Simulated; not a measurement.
## Relaxing YW

The calculation used DFT PBE, scalar-relativistic, plane waves, PAW. Cutoff 420 eV, Γ-centred k mesh, Gaussian smearing, no spin polarisation in the final step.

YW was placed on the CuAu (L1_0) structure type (P4/mmm, No. 123), with Y in place of Cu, W in place of Au, at a guessed volume.

```yaml
crystal:
  lattice:
    - [3.24339, 0.00000, 0.00000]
    - [0.00000, 3.24339, 0.00000]
    - [0.00000, 0.00000, 4.25116]
  atoms:
    - { symbol: Y, position: [0.50000, 0.50000, 0.50000] }
    - { symbol: W, position: [0.00000, 0.00000, 0.00000] }
```

Cell and atoms relax at zero pressure; the relaxation can't lower the symmetry of the start.

Energies over the elements count from the elements' standard structures at the same level, with no empirical corrections.

**Question.** Which crystal results?

**Answer.** It keeps P4/mmm (No. 123). The result has the CuAu (L1_0) structure. Conventional cell: a = 2.910 Å, c = 4.982 Å. Y has 4 Y at 2.91 Å and 8 W at 3.23 Å; W is coordinated by 4 W at 2.91 Å and 8 Y at 3.23 Å.

```xyz
2
Lattice="2.9098 0.0000 0.0000 0.0000 2.9098 0.0000 0.0000 0.0000 4.9822" Properties=species:S:1:pos:R:3 pbc="T T T"
Y     1.4549    1.4549    2.4911
W     0.0000    0.0000    0.0000
```

**Question.** What are its volume, energy, density and gap?

**Answer.** The volume per atom is 21.09 Å³. The density is 10.74 g/cm³. The energy over the elements is 0.75 eV/atom and the gap on the 18×18×14 mesh is 0 eV (a metal).

The final run used a 18×18×14 mesh on its 2-atom cell and 0.10 eV smearing. The k mesh leaves about 4 meV/atom of noise in metals. Spin–orbit coupling is left out. A later test with randomly moved atoms lowered the energy by 40 meV/atom on a coarse mesh, so it isn't stable against such moves and is likely a saddle point held by symmetry. The steps took about 90 core-seconds in all.

Cost: 5 runs of about 9.1 core-minutes in all, on Intel Xeon 6975P-C (Granite Rapids) (shared hosts).